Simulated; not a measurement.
## Structure optimisation: carbon, simple cubic

All numbers below come from DFT, revPBE, plane waves (420 eV) with PAW, scalar-relativistic. (PAW data from PBE, frozen cores regenerated.)

k-point mesh 16×16×16, Fermi-Dirac smearing 0.1 eV, no spin polarisation. Cell and atoms relax.

Starting structure:

```yaml
crystal:
  lattice:
    - [1.9260827495, 0.0, 0.0]
    - [0.0, 1.9260827495, 0.0]
    - [0.0, 0.0, 1.9260827495]
  atoms:
    - { symbol: C, position: [0.0, 0.0, 0.0] }
hamiltonian:
  xc: revpbe
  pseudopotentials:
    kind: paw
    paw:
      C: "pseudopotentials/C.paw"
basis:
  ecutwfc: 420
  fft_grid_basis: typed
kpoints:
  mp_grid: { grid: [16, 16, 16], shift: [0, 0, 0] }
magnetization:
  spin_polarized: false
scf:
  occupations: { method: fermi_dirac, width: 0.1 }
relax:
  max_steps: 60
  f_tol: 0.01
  cell: {}
output:
  write_density: true
  write_potential: true
  elf: true
  volumetric_format: npy
```

Q: The pressure at the start is -43.4 GPa. By how much does the volume change?

A: From 7.15 to 5.60 Å³ per atom, -21.7 %. The final cell has a = 1.775 Å.

Q: How much energy does the relaxation gain?

A: 257.9 meV per atom.

Path of the relaxation (the plane waves are chosen anew near the end, which can shift the energy a little):

```tsv
step	E − E(final) (meV/atom)	V (Å³/atom)	P (GPa)	max force (eV/Å)
0	257.93	7.145	-43.40	0.000
1	65.71	6.304	-27.01	0.000
2	4.04	5.402	12.39	0.000
3	-2.06	5.656	-2.87	0.000
4	-2.73	5.603	-0.02	0.000
5	0.03	5.603	-0.31	0.000
6	-0.01	5.597	0.00	0.000
7	0.00	5.597	0.00	0.000
```

Run time: the revPBE relaxation behind this took 2 s (wall time) on 2 threads of AMD EPYC 9R45 (Zen 5). Command: `dft run input.yaml --threads 2 --pin off --max-ram 5120MiB --backend cpu --events-out ev --progress --plain --runs-dir out`. The host was shared, so the time is rough. The program was a development build.
